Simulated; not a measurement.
**Ga2AsP: a single-point run**

Wanted: a converged single-point run for Ga2AsP, and a check of what comes out. The structure is shown as the input types it. The cell is built on a prototype (ordering on rocksalt) and needn't be the phase found in nature.

Program: an electronic-structure code. Level of theory: density functional or hybrid calculation with the settings of its input, plane waves (as first typed). These are calculated values, not measurements.

5 further runs of the same task are left out: 1 for a known fault of the program, 4 that didn't finish.

## 1. The structure to begin with

Symmetry: P4/mmm, No. 123, tetragonal system. The conventional cell has a = 3.671 Å, b = 3.671 Å, c = 5.312 Å, α = 90.00°, β = 90.00°, γ = 90.00°. Around P (site symmetry 4/mmm) lie 6 Ga at 2.60 to 2.66 Å. Ga (site symmetry 4/mmm) has 4 As at 2.60 Å and 2 P at 2.66 Å as nearest neighbours. As (site symmetry 4/mmm) has 6 Ga at 2.60 to 2.66 Å as nearest neighbours. Ga (site symmetry 4/mmm) has 4 P at 2.60 Å and 2 As at 2.66 Å as nearest neighbours.

As a file:

```xyz
4
Lattice="3.6706 0.0000 0.0000 0.0000 3.6706 0.0000 0.0000 0.0000 5.3120" Properties=species:S:1:pos:R:3 pbc="T T T"
P     0.0000    0.0000    0.0000
Ga    0.0000    0.0000    2.6560
As    1.8353    1.8353    2.6560
Ga    1.8353    1.8353    0.0000
```

## 2. Input and run

The input, input.yaml:

```yaml
crystal:
  lattice:
    - [3.6705514945, 0.0, 0.0]
    - [0.0, 3.6705514945, 0.0]
    - [0.0, 0.0, 5.3120193956]
  atoms:
    - { symbol: P, position: [0.0, 0.0, 0.0] }
    - { symbol: Ga, position: [0.0, 0.0, 0.5] }
    - { symbol: As, position: [0.5, 0.5, 0.5] }
    - { symbol: Ga, position: [0.5, 0.5, 0.0] }
kpoints:
  mp_grid: { grid: [6, 6, 4] }
hamiltonian:
  xc: pbe
scf:
  occupations: { method: methfessel_paxton, width: 1.5 }
  n_extra_bands: 5
output:
  forces: true
  stress: true
  eigenvalues: true
```

The run is started by

```sh
> dft run input.yaml --threads 4 --pin off --max-ram 3686MiB --backend cpu --events-out ev --progress --plain --runs-dir out
```

What happens when this is run?

This run ends as converged. That alone doesn't make the input a sound one.

Look at the input: scf.occupations.method is methfessel_paxton; scf.occupations.width is 1.5. Occupations are smeared over electronvolts, wider than many features of the bands.

To check: set scf.occupations.method to fermi_dirac and scf.occupations.width to 0.02.

Run times: of two timed runs behind this (inputs of 4 atoms), the shorter took 0.68 s of wall time and the longer 0.73 s, on 4 threads of AMD EPYC 9R45 (Zen 5). For example: PBE single point, 0.68 s. The hosts were shared with other jobs. The program was a development build.
